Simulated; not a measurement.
All numbers below come from DFT PBE, scalar-relativistic, plane waves, PAW. All cells share a 420 eV cutoff and Γ-centred k meshes spaced about 0.3 Å⁻¹ or finer (0.25 for metals, 2π included). No spin polarisation in the final relaxations.

All energies are static (0 K, no zero-point motion). All come from trial cells, and lower structures may exist.

Question: These unrelaxed guesses for Zn₂SnO₃ are each relaxed within their symmetry. Order them by the energy at which they end, lowest first.
A.

```
CELL_PARAMETERS angstrom
5.48000 0.00000 0.00000
-2.74000 4.74582 0.00000
0.00000 0.00000 6.18000
ATOMIC_POSITIONS crystal
Zn 0.00000 0.00000 0.50000
Zn 0.66667 0.33333 0.33000
Zn 0.33333 0.66667 0.67000
Zn 0.00000 0.00000 0.00000
Sn 0.33333 0.66667 0.12000
Sn 0.66667 0.33333 0.88000
O 0.05000 0.30010 0.27000
O 0.69990 0.74990 0.27000
O 0.25010 0.95000 0.27000
O 0.74990 0.05000 0.73000
O 0.95000 0.69990 0.73000
O 0.30010 0.25010 0.73000
```

B.

```
CELL_PARAMETERS angstrom
-1.68000 1.68000 7.12500
1.68000 -1.68000 7.12500
1.68000 1.68000 -7.12500
ATOMIC_POSITIONS crystal
Zn 0.66670 0.66670 0.00000
Zn 0.33330 0.33330 0.00000
Sn 0.00000 0.00000 0.00000
O 0.75000 0.25000 0.50000
O 0.08330 0.58330 0.50000
O 0.41670 0.91670 0.50000
```

C.

```
CELL_PARAMETERS angstrom
5.20000 -2.99000 0.00000
5.20000 2.99000 0.00000
0.00000 0.00000 5.17000
ATOMIC_POSITIONS crystal
Zn 0.51900 0.82900 0.00000
Zn 0.17100 0.48100 0.00000
Zn 0.82900 0.51900 0.50000
Zn 0.48100 0.17100 0.50000
Sn 0.17000 0.83000 0.49400
Sn 0.83000 0.17000 0.99400
O 0.45300 0.83700 0.41100
O 0.16300 0.54700 0.41100
O 0.88700 0.11300 0.35700
O 0.83700 0.45300 0.91100
O 0.54700 0.16300 0.91100
O 0.11300 0.88700 0.85700
```

Answer: C (ends in Cmc2_1, 0 meV/atom), B (ends in I-4m2, 52 meV/atom), A (ends in P-3, 147 meV/atom).

The Cmc2_1 cell has imaginary phonons, to 31i cm⁻¹. Without a clear test, and held by symmetry: I-4m2 and P-3.

Some types were kept out of the candidates beforehand, so the set may lack a known form.

Timing: 6 of the runs behind this (PBE cell relaxation; inputs of 6 to 12 atoms) took 34 s to 7.5 min of wall time each (median 2.4 min), on one thread of Intel Xeon at 2.7 GHz. Launch command: `dft run input.yaml --threads 1 --pin off --max-ram 2560MiB --backend cpu --events-out ev --progress --plain --runs-dir out`. The hosts were shared with other jobs. The program was a development build.
